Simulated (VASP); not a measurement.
# LaP in VASP: one cell, several levels of theory, part 2 of 2

The system is LaP (zincblende), a generated structure that needn't be the ground state.

VASP 6.6.1, plane waves, PAW. The steps go on from the part before.

## (3) Single point with r2SCAN

Input file INCAR:

```
ENCUT = 520.000000
SIGMA = 0.010000
EDIFF = 1.00e-07
ALGO = Normal
METAGGA = R2SCAN
PREC = Accurate
IBRION = -1
ISIF = 2
ISMEAR = 0
NBANDS = 15
NELM = 120
NSW = 0
LASPH = .TRUE.
LCHARG = .TRUE.
LELF = .TRUE.
LWAVE = .FALSE.
LREAL = .FALSE.
```

Input file KPOINTS:

```
KPOINTS created by Atomic Simulation Environment
0
Gamma
6 6 6
0 0 0
```

Input file KPOINTS_OPT:

```
special points
6
Reciprocal
0.0000000000 0.0000000000 0.0000000000 1
-0.5000000000 -0.5000000000 0.0000000000 1
-0.3750000000 -0.3750000000 0.2500000000 1
-0.3750000000 0.0000000000 0.3750000000 1
0.0000000000 0.0000000000 0.5000000000 1
-0.5000000000 -0.2500000000 0.2500000000 1
```

Input file POSCAR:

```
La P
 1.0000000000000000
     0.0000000000000000    3.2630147997000001    3.2630147997000001
     3.2630147997000001    0.0000000000000000    3.2630147997000001
     3.2630147997000001    3.2630147997000001    0.0000000000000000
 La  P
   1   1
Cartesian
  0.0000000000000000  0.0000000000000000  0.0000000000000000
  1.6315073998499998  1.6315073998499998  1.6315073998499998
```

Started as:

```
$ mpirun -np 1 vasp_std
```

Printed to the terminal (iteration lines stand in OSZICAR):

```text
POSCAR found type information on POSCAR LaP
 POSCAR found :  2 types and       2 ions
 -----------------------------------------------------------------------------
|                                                                             |
|                                                                             |
|     You enforced a specific xc type in the INCAR file but a different       |
|     I HOPE YOU KNOW WHAT YOU ARE DOING!                                     |
|                                                                             |
 -----------------------------------------------------------------------------

 LDA part: xc-table for (None), standard interpolation
 POSCAR, INCAR and KPOINTS ok, starting setup
 FFT: planning ... GRIDC
 FFT: planning ... GRID_SOFT
 FFT: planning ... GRID
 WAVECAR not read
 entering main loop
 Start KPOINTS_OPT (optional k-point list driver)
k-point batch [1-6\6]
```

OSZICAR, shortened:

```text
N       E                     dE             d eps       ncg     rms          rms(c)
DAV:   1     0.112400668964E+03    0.11240E+03   -0.57324E+03   480   0.127E+03
DAV:   2    -0.265620735294E+02   -0.13896E+03   -0.12740E+03   584   0.207E+02
DAV:   3    -0.455118884267E+02   -0.18950E+02   -0.17929E+02   666   0.114E+02
DAV:   4    -0.462781872093E+02   -0.76630E+00   -0.76071E+00   868   0.183E+01
DAV:   5    -0.463182137161E+02   -0.40027E-01   -0.39998E-01   728   0.392E+00    0.533E+00
DAV:   6    -0.413216300025E+02    0.49966E+01   -0.24355E+00   766   0.907E+00    0.383E+00
DAV:   7    -0.413508764712E+02   -0.29246E-01   -0.10606E+00   818   0.521E+00    0.213E+00
DAV:   8    -0.413747929702E+02   -0.23916E-01   -0.26426E-01   880   0.392E+00    0.550E-01
DAV:   9    -0.413665052532E+02    0.82877E-02   -0.50828E-02   797   0.131E+00    0.309E-01
DAV:  10    -0.413662923670E+02    0.21289E-03   -0.13337E-02   936   0.946E-01    0.106E-01
[... 9 lines left out ...]
   1 F= -.41366468E+02 E0= -.41366468E+02  d E =-.374069E-16
[... 1 lines left out ...]
DAV:   1     0.573217560448E+03   -0.23955E+04      180
DAV:   2    -0.273618942403E+03   -0.84684E+03      235
DAV:   3    -0.360138305284E+03   -0.86519E+02      254
DAV:   4    -0.365176314193E+03   -0.50380E+01      330
DAV:   5    -0.365349136068E+03   -0.17282E+00      245
DAV:   6    -0.365369225187E+03   -0.20089E-01      346
DAV:   7    -0.365369616775E+03   -0.39159E-03      236
DAV:   8    -0.365369674405E+03   -0.57630E-04      346
DAV:   9    -0.365369676155E+03   -0.17496E-05      250
DAV:  10    -0.365369676405E+03   -0.24982E-06      283
DAV:  11    -0.365369676412E+03   -0.72798E-08      202
```

Parts of OUTCAR:

```text
k-points           NKPTS =     16   k-points in BZ     NKDIM =     16   number of bands    NBANDS=     15

   NELECT =      16.0000    total number of electrons

   dimension x,y,z NGX =    36 NGY =   36 NGZ =   36
   dimension x,y,z NGXF=    72 NGYF=   72 NGZF=   72

  energy-cutoff  :      520.00
  volume of cell :       69.48
      direct lattice vectors                 reciprocal lattice vectors
     0.000000000  3.263014800  3.263014800    -0.153232526  0.153232526  0.153232526
     3.263014800  0.000000000  3.263014800     0.153232526 -0.153232526  0.153232526
     3.263014800  3.263014800  0.000000000     0.153232526  0.153232526 -0.153232526

 k-points in reciprocal lattice and weights: KPOINTS created by Atomic Simulation Env
   0.00000000  0.00000000  0.00000000       0.005
   0.16666667  0.00000000  0.00000000       0.037
   0.33333333  0.00000000  0.00000000       0.037
   0.50000000  0.00000000  0.00000000       0.019
   0.16666667  0.16666667  0.00000000       0.028
   0.33333333  0.16666667  0.00000000       0.111
   0.50000000  0.16666667  0.00000000       0.111
  -0.33333333  0.16666667  0.00000000       0.111
[... 8 more k-points ...]

 E-fermi :   4.0372

 k-point     1 :       0.0000    0.0000    0.0000
  band No.  band energies     occupation
      1     -28.7556      2.00000
      2     -11.9953      2.00000
      3     -11.9953      2.00000
      4     -11.9953      2.00000
      5      -4.8660      2.00000
      6       2.5989      2.00000
      7       2.5989      2.00000
      8       2.5989      2.00000
      9       6.1890      0.00000
     10       7.4383      0.00000
     11       7.4383      0.00000
     12       7.4882      0.00000
     13       7.4882      0.00000
     14       7.4882      0.00000
     15       7.7429      0.00000

 k-point     2 :       0.1667    0.0000    0.0000
  band No.  band energies     occupation
      1     -28.7503      2.00000
      2     -12.1011      2.00000
      3     -12.0072      2.00000
      4     -12.0072      2.00000
      5      -4.6849      2.00000
      6       2.4826      2.00000
      7       2.7253      2.00000
      8       2.7253      2.00000
      9       6.6302      0.00000
     10       7.1142      0.00000
     11       7.1142      0.00000
     12       7.4583      0.00000
     13       7.6301      0.00000
     14       7.6301      0.00000
     15       7.7449      0.00000

 k-point     3 :       0.3333    0.0000    0.0000
  band No.  band energies     occupation
      1     -28.7397      2.00000
      2     -12.2996      2.00000
      3     -12.0309      2.00000
      4     -12.0309      2.00000
      5      -4.3610      2.00000
      6       2.6014      2.00000
      7       2.9512      2.00000
      8       2.9512      2.00000
      9       6.9571      0.00000
     10       7.0847      0.00000
     11       7.0847      0.00000
     12       7.4045      0.00000
     13       7.6519      0.00000
     14       7.6519      0.00000
     15       7.7490      0.00000

 k-point     4 :       0.5000    0.0000    0.0000
  band No.  band energies     occupation
      1     -28.7344      2.00000
      2     -12.3931      2.00000
      3     -12.0426      2.00000
      4     -12.0426      2.00000
      5      -4.2202      2.00000
      6       2.8651      2.00000
      7       3.0440      2.00000
      8       3.0440      2.00000
      9       6.9272      0.00000
     10       7.2548      0.00000
     11       7.2554      0.00000
     12       7.2554      0.00000
     13       7.6557      0.00000
     14       7.6557      0.00000
     15       7.7510      0.00000

 k-point     5 :       0.1667    0.1667    0.0000
  band No.  band energies     occupation
      1     -28.7486      2.00000
      2     -12.1084      2.00000
      3     -12.0249      2.00000
      4     -12.0249      2.00000
      5      -4.6236      2.00000
      6       2.2885      2.00000
      7       2.8646      2.00000
      8       2.8646      2.00000
      9       6.5298      0.00000
     10       6.8213      0.00000
     11       7.4171      0.00000
     12       7.5421      0.00000
     13       7.5421      0.00000
     14       7.6971      0.00000
     15       7.7490      0.00000

 k-point     6 :       0.3333    0.1667    0.0000
  band No.  band energies     occupation
      1     -28.7398      2.00000
      2     -12.2568      2.00000
      3     -12.0556      2.00000
      4     -12.0514      2.00000
      5      -4.3462      2.00000
      6       2.2776      2.00000
      7       3.0985      2.00000
      8       3.1388      2.00000
      9       6.3229      0.00000
     10       7.1045      0.00000
     11       7.3392      0.00000
     12       7.5207      0.00000
     13       7.6041      0.00000
     14       7.6898      0.00000
     15       7.7574      0.00000

 k-point     7 :       0.5000    0.1667    0.0000
  band No.  band energies     occupation
      1     -28.7327      2.00000
      2     -12.3677      2.00000
      3     -12.0941      2.00000
      4     -12.0603      2.00000
      5      -4.1484      2.00000
      6       2.6660      2.00000
      7       3.1555      2.00000
      8       3.2541      2.00000
      9       6.4615      0.00000
     10       7.1313      0.00000
     11       7.2867      0.00000
     12       7.4266      0.00000
     13       7.6248      0.00000
     14       7.6756      0.00000
     15       7.7682      0.00000

 k-point     8 :      -0.3333    0.1667    0.0000
  band No.  band energies     occupation
      1     -28.7344      2.00000
      2     -12.3381      2.00000
      3     -12.1026      2.00000
      4     -12.0428      2.00000
      5      -4.1960      2.00000
      6       2.7814      2.00000
      7       2.9770      2.00000
      8       3.1284      2.00000
      9       6.7116      0.00000
     10       6.9014      0.00000
     11       7.2755      0.00000
     12       7.4351      0.00000
     13       7.6446      0.00000
     14       7.6602      0.00000
     15       7.7732      0.00000

[... the tables of k-points 9 to 16 left out ...]

  Total        1.0589921      1.0589921      1.0589921      0.0000000     -0.0000000      0.0000000
  in kB       24.4183428     24.4183428     24.4183428      0.0000000     -0.0000000      0.0000000
  external PRESSURE =      24.4183428 kB  Pullay stress =       0.0000000 kB

 POSITION                                       TOTAL-FORCE (eV/Angst)
 -----------------------------------------------------------------------------------
      0.00000      0.00000      0.00000         0.000000      0.000000      0.000000
      1.63151      1.63151      1.63151        -0.000000     -0.000000      0.000000
 -----------------------------------------------------------------------------------
    total drift:                                0.000000      0.000000      0.000000

  FREE ENERGIE OF THE ION-ELECTRON SYSTEM (eV)
  ---------------------------------------------------
  free  energy   TOTEN  =       -41.3664677451 eV

  energy  without entropy=      -41.3664677451  energy(sigma->0) =      -41.36646775
```

Hardware: 1 MPI rank of Intel Xeon 6975P-C, shared host.

The levels at the points of KPOINTS_OPT are read from vasprun.xml.

Levels at the named points, in eV from the top of band v (v: the last filled band by count, c: the next):

```
point    v−1      v     c   c+1
    Γ  -1.38  -1.38  2.21  3.46
    X   0.00   0.00  1.83  3.12
    U  -0.37  -0.30  1.71  3.23
    K  -0.37  -0.30  1.71  3.23
    L  -0.94  -0.94  2.94  3.27
    W  -1.01   0.00  1.71  2.96
```

The r2SCAN gap is 1.71 eV, direct at W. Pressure: 2.44 GPa; the forces vanish within 0.01 eV/Å.

Axes a, b and c in the maps are those of this run's conventional cell (a, b, c = 6.526, 6.526, 6.526 Å).

Density in a lattice plane of the grid's cell (edges 6.53 and 6.53 Å, at 0.000 of the third edge), which holds La.

Ten even steps from '0' (-0.46 e/Å³) to '9' (1.69 e/Å³):
```
589742222222222222224798
998532222222222222223589
654322222222222222222345
332222222222222222222223
222222222222222222222222
222222222223332222222222
222222222345654322222222
222222223589998532222222
222222224798589742222222
222222224894049842222222
222222224798589742222222
222222223589998532222222
222222222345654322222222
222222222223332222222222
222222222222222222222222
332222222222222222222223
654322222222222222222345
998532222222222222223589
589742222222222222224798
049842222222222222224894
```
Columns run along the first of these edges and rows up along the second, over one cell in 24 and 20 even steps from the bottom left corner. Atoms in the plane (fractional): La at (0.00, 0.00), La at (0.50, 0.50).

ELF in the same plane.

Values, 12 rows by 12 columns:
```
0.80 0.86 0.43 0.07 0.16 0.09 0.04 0.09 0.16 0.07 0.43 0.86
0.65 0.43 0.14 0.40 0.49 0.16 0.04 0.16 0.49 0.40 0.14 0.43
0.04 0.07 0.40 0.65 0.40 0.07 0.04 0.07 0.40 0.65 0.40 0.07
0.04 0.16 0.49 0.40 0.14 0.43 0.65 0.43 0.14 0.40 0.49 0.16
0.04 0.09 0.16 0.07 0.43 0.86 0.80 0.86 0.43 0.07 0.16 0.09
0.03 0.04 0.04 0.04 0.65 0.80 0.16 0.80 0.65 0.04 0.04 0.04
0.04 0.09 0.16 0.07 0.43 0.86 0.80 0.86 0.43 0.07 0.16 0.09
0.04 0.16 0.49 0.40 0.14 0.43 0.65 0.43 0.14 0.40 0.49 0.16
0.04 0.07 0.40 0.65 0.40 0.07 0.04 0.07 0.40 0.65 0.40 0.07
0.65 0.43 0.14 0.40 0.49 0.16 0.04 0.16 0.49 0.40 0.14 0.43
0.80 0.86 0.43 0.07 0.16 0.09 0.04 0.09 0.16 0.07 0.43 0.86
0.16 0.80 0.65 0.04 0.04 0.04 0.03 0.04 0.04 0.04 0.65 0.80
```
Columns run along the first of these edges and rows up along the second, over one cell in 12 and 12 even steps from the bottom left corner. Atoms in the plane (fractional): La at (0.00, 0.00), La at (0.50, 0.50).

Both are smooth fields of the valence electrons: close to the nuclei they are not physical.

Outside the cores ELF peaks at 0.85 in the shell around P, 0.9 Å from P; 0.85 beside P, off the lines to its neighbours, 1.1 Å from P.

## (4) What came out

This closing draws on all 2 parts.

| level | gap (eV) | pressure (GPa) | unnamed code: gap (eV) | unnamed code: pressure (GPa) |
| --- | --- | --- | --- | --- |
| PBE | 1.49 | 2.19 | 1.49 | 2.26 |
| r2SCAN | 1.71 | 2.44 | 1.70 | 2.57 |

In words: The gap spans 1.49 eV (PBE) to 1.71 eV (r2SCAN). Spin-orbit coupling is left out, though the cell holds La (Z = 57); in an element this heavy it can shift bands and gaps by tenths of an eV. The two programs agree on the gap within 0.01 eV, far less than the spread between functionals. Datasets and cutoffs are each program's own.

Wall times with 2 atoms in the input: PBE single point, 14 s; r2SCAN single point, 52 s. They ran on one MPI rank of Intel Xeon 6975P-C. Each time covers all that its run computed. The machines were shared with other jobs.
